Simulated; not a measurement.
Method: DFT PBE, scalar-relativistic, plane waves, PAW. Settings: cutoff 420 eV, Γ-centred meshes spaced at most about 0.3 Å⁻¹, and about 0.25 Å⁻¹ or finer for metals (2π included), Gaussian smearing. Spin is collinear.

Temperature and zero-point effects are left out.

Two relaxed structures of CoIrC₄N₄:

1. (opposed, unequal moments (Co -1.9, Ir +0.6 μB) on the magnetic atoms; signs in the order of the file − + 0 0 0 0 0 0 0 0)

```yaml
crystal:
  lattice:
    - [5.78965, 0.00000, 0.00000]
    - [0.00000, 5.78965, 0.00000]
    - [0.00000, 0.00000, 5.78965]
  atoms:
    - { symbol: Co, position: [0.50000, 0.50000, 0.50000] }
    - { symbol: Ir, position: [0.00000, 0.00000, 0.00000] }
    - { symbol: C, position: [0.19453, 0.19453, 0.19453] }
    - { symbol: C, position: [0.19453, 0.80548, 0.80548] }
    - { symbol: C, position: [0.80548, 0.19453, 0.80548] }
    - { symbol: C, position: [0.80548, 0.80548, 0.19453] }
    - { symbol: N, position: [0.31232, 0.31232, 0.31232] }
    - { symbol: N, position: [0.31232, 0.68768, 0.68768] }
    - { symbol: N, position: [0.68768, 0.31232, 0.68768] }
    - { symbol: N, position: [0.68768, 0.68768, 0.31232] }
```

2. (opposed, unequal moments (Co +1.4, Ir -0.9 μB) on the magnetic atoms; signs in the order of the file + 0 0 0 0 − 0 0 0 0)

```yaml
crystal:
  lattice:
    - [5.78989, 0.00000, 0.00000]
    - [0.00000, 5.78989, 0.00000]
    - [0.00000, 0.00000, 5.78989]
  atoms:
    - { symbol: Co, position: [0.00000, 0.00000, 0.00000] }
    - { symbol: C, position: [0.18598, 0.18598, 0.18598] }
    - { symbol: C, position: [0.18598, 0.81402, 0.81402] }
    - { symbol: C, position: [0.81402, 0.18598, 0.81402] }
    - { symbol: C, position: [0.81402, 0.81402, 0.18598] }
    - { symbol: Ir, position: [0.50000, 0.50000, 0.50000] }
    - { symbol: N, position: [0.30411, 0.30411, 0.30411] }
    - { symbol: N, position: [0.30411, 0.69589, 0.69589] }
    - { symbol: N, position: [0.69589, 0.30411, 0.69589] }
    - { symbol: N, position: [0.69589, 0.69589, 0.30411] }
```

**Question.** Which placement of the atoms is lower in energy, and by how much?

**Answer.** Cell 1 is lower, by 192 meV/atom. The two share one framework of sites and differ in which element sits where. Cell 1 has space group P-43m (No. 215), 19.4 Å³/atom and no gap on its mesh; cell 2 has space group P-43m (No. 215), 19.4 Å³/atom and a gap of 0.45 eV. The shortest distance is 1.18 Å (C–N) in cell 1 and 1.18 Å (C–N) in cell 2. Even the lower one lies +0.56 eV/atom against the reference forms of the elements (uncorrected), so neither is stable at this level. In cell 1, Co is surrounded by 4 N at 1.88 Å; around Ir lie 4 C at 1.95 Å; around C lie 1 N at 1.18 Å and 1 Ir at 1.95 Å; around N lie 1 C at 1.18 Å and 1 Co at 1.88 Å. In cell 2, Co has 4 C at 1.87 Å; C has 1 N at 1.18 Å and 1 Co at 1.87 Å; around Ir lie 4 N at 1.96 Å; N is surrounded by 1 C at 1.18 Å and 1 Ir at 1.96 Å. Both come from invented guesses.

These runs have no spin–orbit coupling, which can matter for Ir. Kohn–Sham gaps at this level usually fall short of measured ones. The magnetic state reached may not be the lowest. Cells relaxed within their symmetry can be saddle points.
